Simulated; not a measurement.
Is this Al₆Co₅Ni stable against decomposition?

These are results of an electronic-structure code, DFT PBE, scalar-relativistic, plane waves, PAW, not measurements. All cells share a 420 eV cutoff and Γ-centred k meshes spaced at most about 0.3 Å⁻¹ (about 0.25 or finer for metals, 2π included). Spin is collinear in cells that carry moments; the others ran without spin or lost their moments.

Formation energies are uncorrected and refer to the elements' standard structures at the same level.

All energies are static (0 K, no zero-point motion). The k mesh leaves some 4 meV/atom of noise in the energy of each metallic cell. Another magnetic order may lie lower.

The competitors are the elements and 19 reference phases of this chemical system (from databases or known types, among them Al2CoNi, Al2Ni3, Al3Co, Al3Ni, Al3Ni2, Al3Ni5, Al4Ni3, Al5Co2), relaxed at the same level; some compounds that the Crystallography Open Database lists (Al13Co4) aren't among them, so the margin is a lower bound.

The candidate was reached from: Ni/Co ordered on a cell of AlNi.

```yaml
crystal:
  lattice:
    - [4.03294, 0.00000, 0.00000]
    - [0.00000, 4.03294, 0.00000]
    - [0.00000, 0.00000, 8.63559]
  atoms:
    - { symbol: Al, position: [0.00000, 0.50000, 0.83166] }
    - { symbol: Al, position: [0.00000, 0.50000, 0.16834] }
    - { symbol: Al, position: [0.00000, 0.50000, 0.50000] }
    - { symbol: Al, position: [0.50000, 0.00000, 0.83166] }
    - { symbol: Al, position: [0.50000, 0.00000, 0.16834] }
    - { symbol: Al, position: [0.50000, 0.00000, 0.50000] }
    - { symbol: Co, position: [0.50000, 0.50000, 0.66607] }
    - { symbol: Co, position: [0.50000, 0.50000, 0.33393] }
    - { symbol: Ni, position: [0.50000, 0.50000, 0.00000] }
    - { symbol: Co, position: [0.00000, 0.00000, 0.66711] }
    - { symbol: Co, position: [0.00000, 0.00000, 0.00000] }
    - { symbol: Co, position: [0.00000, 0.00000, 0.33289] }
```

Q: Into what would it decompose?

A: Its formation energy is -0.590 eV/atom. The lowest competing mixture at this composition is this:

```csv
phase,space group,source,share of atoms,ΔE_f (eV/atom)
AlCo,Pm-3m (No. 221),Materials Project,0.8333,-0.592
AlNi,P4/mmm (No. 123),Materials Project,0.1667,-0.653
```

The mixture lies at -0.602 eV/atom, and the candidate lies at least 12 meV/atom above it. The candidate matches no cell in the subsets of the Crystallography Open Database and the Materials Project at hand. Checks: no imaginary mode on a 2×2×1 q mesh. It carries parallel moments up to 0.3 μB.
